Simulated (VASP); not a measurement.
# Li: self-consistent run

Li, I4/mmm (no. 139), 1 atom in the cell. LAK; PAW potentials Li_sv (PBE set).

What the run is for: energy.

## Input

INCAR:
```
SYSTEM = Li
ALGO = Normal
EDIFF = 1E-7
ENCUT = 1050
GGA_COMPAT = .False.
ISIF = 2
ISMEAR = 1
KPAR = 4
LASPH = .True.
LCHARG = .False.
LMIXTAU = .True.
LREAL = .False.
LWAVE = .False.
METAGGA = LAK
NBANDS = 20
NELM = 120
PREC = Accurate
SIGMA = 0.05
```

KPOINTS:
```
Automatic mesh
0
Gamma
  17 17 17
  0 0 0
```

POSCAR:
```
Li
1.0
   -1.7546500000      1.7546500000      1.7809697500
    1.7546500000     -1.7546500000      1.7809697500
    1.7546500000      1.7546500000     -1.7809697500
Li
1
Direct
    0.0000000000      0.0000000000      0.0000000000
```

Commands:
```
cat potpaw_PBE.64/Li_sv/POTCAR > POTCAR
mpirun -np 4 vasp_std > vasp.out
```

## Result

- Pressure (GPa): -0.33
- Gap on the mesh (eV): 0.000
- Fermi level (eV): 0.464

VASP 6.6.1 took 1380 s on 4 cores (AMD EPYC 7R43 (Zen 3)), a shared host.
